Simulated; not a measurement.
**Structure optimisation: zinc, A15**

Level of theory: DFT, revPBE, plane waves (420 eV) with PAW, scalar-relativistic. (PAW data from PBE, frozen cores regenerated.)

k-point mesh 5×5×5, Fermi-Dirac smearing 0.1 eV, no spin polarisation. Cell and atoms relax.

Starting structure:

```yaml
crystal:
  lattice:
    - [4.9553948694, 0.0, 0.0]
    - [0.0, 4.9553948694, 0.0]
    - [0.0, 0.0, 4.9553948694]
  atoms:
    - { symbol: Zn, position: [0.0, 0.0, 0.0] }
    - { symbol: Zn, position: [0.5, 0.5, 0.5] }
    - { symbol: Zn, position: [0.25, 0.0, 0.5] }
    - { symbol: Zn, position: [0.75, 0.0, 0.5] }
    - { symbol: Zn, position: [0.5, 0.25, 0.0] }
    - { symbol: Zn, position: [0.5, 0.75, 0.0] }
    - { symbol: Zn, position: [0.0, 0.5, 0.25] }
    - { symbol: Zn, position: [0.0, 0.5, 0.75] }
hamiltonian:
  xc: revpbe
  pseudopotentials:
    kind: paw
    paw:
      Zn: "pseudopotentials/Zn.paw"
basis:
  ecutwfc: 420
  fft_grid_basis: typed
kpoints:
  mp_grid: { grid: [5, 5, 5], shift: [0, 0, 0] }
magnetization:
  spin_polarized: false
scf:
  occupations: { method: fermi_dirac, width: 0.1 }
relax:
  max_steps: 60
  f_tol: 0.01
  cell: {}
output:
  write_density: true
  write_potential: true
  elf: true
  volumetric_format: npy
```

Problem. What cell does the relaxation end in?

Solution. Pm-3n with a = 5.021 Å; 15.82 Å³ per atom against 15.21 at the start (4.0 %).

Problem. How much energy does the relaxation gain?

Solution. 4.8 meV per atom.

Cost: the revPBE relaxation behind this (8 atoms in its input) took 8.5 s of wall time on 4 threads of Arm Neoverse V1, with a peak memory of 0.52 GiB. Launch command: `dft run input.yaml --threads 4 --pin off --max-ram 8192MiB --backend cpu --events-out ev --progress --plain --runs-dir out`. The host was shared, and the program was a development build.
